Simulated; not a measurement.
## 4 guesses for TaRu2 and where they end

The calculation used an electronic-structure code, DFT PBE, scalar-relativistic, plane waves, PAW. All cells share a 420 eV cutoff and Γ-centred k meshes spaced at most about 0.3 Å⁻¹ (about 0.25 or finer for metals, 2π included). No spin polarisation in the final relaxations.

Each guess was relaxed in cell and atoms at zero pressure, within the symmetry of its start. All energies are static (0 K, no zero-point motion). Coordination counts all near atoms (those within 1.25 times the shortest distance at each site; a plus sign parts nearer from farther groups).

```csv
guess,made from,start group,V start (Å³/atom),end group,V end (Å³/atom),coordination at the end,gap on mesh (eV),E over the lowest end (meV/atom)
1,random cell,P6/mmm,15.2,P6/mmm,16.6,"Ta 8, Ru 8",0,806
2,EuAl2 type,Fd-3m,15.8,Fd-3m (cubic Laves (C15)),15.6,"Ta 16, Ru 6+6",0,0
3,PrH2 type,Fm-3m,13.3,Fm-3m (fluorite),17.8,"Ta 8, Ru 4+6",0,406
4,TiS2 type,P-3m1,13.5,?,?,?,?,?
```

Guess 4 as it starts:

Space group P-3m1 (No. 164). a = 3.040 Å, b = 3.040 Å, c = 5.075 Å, α = 90.00°, β = 90.00°, γ = 120.00°
| atom | site | symmetry | x | y | z |
| --- | --- | --- | --- | --- | --- |
| Ta | 1a | -3m. | 0.0000 | 0.0000 | 0.0000 |
| Ru | 2d | 3m. | 0.3333 | 0.6667 | 0.2500 |

**Question.** Predict the end of this guess and its energy over the lowest end.

**Answer.** It ends in Ta and Ru ordered on fcc sites, space group P-3m1 (No. 164), with a = 2.794 Å, c = 6.813 Å, 15.4 Å³/atom and no gap. It lies 158 meV/atom over the lowest end, above guess 2 and below guess 3. Counting all near atoms, this end has Ta 12, Ru 12 and the lowest (guess 2) has Ta 16, Ru 6+6.

```
Ta Ru
1.0
     2.79412    0.00000    0.00000
    -1.39706    2.41978    0.00000
     0.00000    0.00000    6.81260
Ta Ru
1 2
Direct
  0.00000 0.00000 0.00000
  0.33333 0.66667 0.34236
  0.66667 0.33333 0.65764
```

The zero of energy is the elements' standard structures at the same level; no fitted shifts are applied.

**Question.** Is the lowest end bound against the elements?

**Answer.** Yes: its formation energy is −0.05 eV/atom. It lies below the elements, which doesn't yet make it stable against other compounds or structures.

These runs have no spin–orbit coupling, which can matter for Ta. With atoms moved at random, Fm-3m came back. Other cells relaxed within their symmetry can be saddle points. A lower structure may well exist outside this small set. Some candidate types were left out of the draw beforehand, so a known form may be missing.

Run times: 4 of the runs behind this (PBE cell relaxation; inputs of 3 to 6 atoms) took 33 s to 8 min of wall time each, on one thread of Intel Xeon at 2.5 GHz (Skylake/Cascade Lake). Launch command: `dft run input.yaml --threads 1 --pin off --max-ram 2560MiB --backend cpu --events-out ev --progress --plain --runs-dir out`. The hosts were shared, so the times are rough. The program was a development build.
